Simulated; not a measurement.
Structure: MgSe in the 4H polytype structure, at its r2SCAN minimum. Space group P6_3mc (No. 186), hexagonal; conventional cell a = 4.214 Å, c = 13.683 Å, 26.30 Å³ an atom. Mg has 4 Se at 2.57–2.58 Å; Mg has 4 Se at 2.58 Å; Se has 4 Mg at 2.58 Å; Se has 4 Mg at 2.57–2.58 Å.

```cif
data_structure
_symmetry_space_group_name_H-M 'P6_3mc'
_symmetry_Int_Tables_number 186
_cell_length_a 4.2136
_cell_length_b 4.2136
_cell_length_c 13.6829
_cell_angle_alpha 90.000
_cell_angle_beta 90.000
_cell_angle_gamma 120.000
_cell_volume 210.39
loop_
_atom_site_label
_atom_site_type_symbol
_atom_site_symmetry_multiplicity
_atom_site_Wyckoff_symbol
_atom_site_fract_x
_atom_site_fract_y
_atom_site_fract_z
_atom_site_occupancy
Mg1 Mg 2 a 0.00000 0.00000 0.99919 1
Mg2 Mg 2 b 0.33333 0.66667 0.24992 1
Se1 Se 2 a 0.00000 0.00000 0.18776 1
Se2 Se 2 b 0.33333 0.66667 0.43813 1
```

4 runs of a PAW code on this cell differ in the functional (and in the settings that go with it). Levels are in eV from each run's valence top; v1 is the last filled band, c1 the first empty one.

Run A, mean stress 0.0 GPa (compression positive):
```
point     v2     v1    c1    c2
    Γ  -0.03   0.00  3.34  4.77
    M  -0.51  -0.40  4.15  4.35
    K  -0.88  -0.55  5.38  5.38
```

Run B, mean stress +1.1 GPa (compression positive):
```
point     v2     v1    c1    c2
    Γ  -0.03   0.00  2.65  4.08
    M  -0.51  -0.40  3.67  3.82
    K  -0.88  -0.55  4.92  4.92
```

Run C, mean stress +0.1 GPa (compression positive):
```
point     v2     v1    c1    c2
    Γ  -0.03   0.00  3.63  5.08
    M  -0.56  -0.44  4.56  4.73
    K  -0.95  -0.60  5.84  5.84
```

Run D, mean stress +0.1 GPa (compression positive):
```
point     v2     v1    c1    c2
    Γ  -0.04   0.00  4.27  5.78
    M  -0.57  -0.45  5.23  5.41
    K  -0.97  -0.61  6.54  6.54
```

Question: Match the runs to PBE, r2SCAN, HSE06, PBE0.

Answer: A is r2SCAN, B is PBE, C is HSE06, D is PBE0. In order of the gap: PBE 2.65, r2SCAN 3.34, HSE06 3.63, PBE0 4.27 eV.

Note: simulated data, non-magnetic, for a generated structure that need not be the stable one.

The runs are scalar-relativistic, without spin-orbit coupling.

The program warns that its thresholds are loose for a hybrid's stress.

The meshes of the hybrids are coarse, so their gaps aren't converged to the digits shown.

Wall-clock times with 8 atoms in the input: PBE relaxation, 18 s on 2 threads; PBE band structure, 28 s on 2 threads; r2SCAN single point, 31 s on 2 threads; r2SCAN relaxation, 32 s on 2 threads; HSE06 single point, 88 s on one NVIDIA H100 GPU, with 2 threads; PBE0 single point, 98 s on one NVIDIA H100 GPU, with 2 threads. They ran on 2 threads of AMD EPYC 7R13 (Zen 3), plus one NVIDIA H100 GPU for 2 of the runs. This isn't a like-for-like benchmark. The hosts were shared, so the times are rough. The program was a development build.
